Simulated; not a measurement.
## TiP: relaxation step by step

The guess for TiP was made by a generator: sheets of the CuSe type stacked, one a cell (Fmmm, No. 69) (elements of the layers in order: TiP (CuSe type)). A sheet's type names the database crystal that the layer was cut from.

```
Ti P
1.0
     0.00000    3.01011    6.24917
     2.99527    0.00000    6.24917
     2.99527    3.01011    0.00000
Ti P
2 2
Cartesian
  4.4929 4.5152 9.3738
  1.4976 1.5051 3.1246
  2.9953 3.0101 7.8242
  2.9953 3.0101 4.6742
```

The calculation used DFT PBE+D3(BJ), scalar-relativistic, plane waves, PAW. Cutoff 420 eV, Gaussian smearing, Γ-centred meshes. Cell and atoms relax first on a coarse mesh and then on a finer one. In between, the cell is made exact in the group found at 0.06 Å. In metals the finer mesh still leaves noise of several meV/atom or more. The steps can't lower the symmetry of their start. No spin polarisation in the relaxation; trial moments died out in a coarse test.

Steps on the 4×4×4 mesh (4 atoms, 9 steps). The free energy counts from the last step; the plane-wave basis is renewed at times, which shifts energy and pressure.

```
step  ΔF (meV/atom)  V (Å³/atom)  P (GPa)  largest force component (eV/Å)
   1          401.2        28.17   -11.48                           2.657
   2          109.7        25.98    -2.98                           0.792
   3           63.5        25.17    -0.37                           0.053
   4           39.2        24.20    -0.86                           0.142
   5           16.3        22.77    -0.16                           0.277
   6            2.6        21.36     0.61                           0.215
   7            0.3        21.31     0.42                           0.123
   8           -0.5        21.29     0.02                           0.003
   9            0.0        21.29     0.02                           0.002
```

The relaxed structure, after a last relaxation on the converged mesh:

```
CELL_PARAMETERS angstrom
-2.10431 2.10431 4.83733
2.10431 -2.10431 4.83733
2.10431 2.10431 -4.83733
ATOMIC_POSITIONS crystal
Ti 0.75000 0.25000 0.50000
Ti 0.25000 0.75000 0.50000
P 0.62778 0.62778 0.00000
P 0.37222 0.37222 0.00000
```

The symmetry goes from Fmmm (No. 69) to I4/mmm (No. 139). The volume per atom shrinks by 24.0 %, from 28.2 to 21.4 Å³. The shortest distance goes from 2.63 Å (Ti–P) to 2.41 Å (Ti–P). The energy falls by about 0.40 eV/atom (the start's value is from the coarse mesh). The end is written in a standard setting, so origin, axes and order of atoms can differ from the start's. Around Ti lie 4 P at 2.41 Å and 4 Ti at 2.98 Å; around P lie 4 Ti at 2.41 Å and 1 P at 2.47 Å.

```
Volume per atom                             : 21.42 Å³
Density                                     : 3.06 g/cm³
Energy over the elements                    : −0.46 eV/atom
Gap on the 16×16×16 mesh of the 4-atom cell : 0 eV (a metal)
```

Energies over the elements count from the elements' standard structures at the same level, with no fitted energy shifts. The references include black phosphorus.

The last run used Gaussian smearing of 0.10 eV. A structure relaxed within its symmetry needn't be a true minimum. In all, the 3 runs took 8.1 min on 1 thread of Arm Neoverse N1 (shared host).
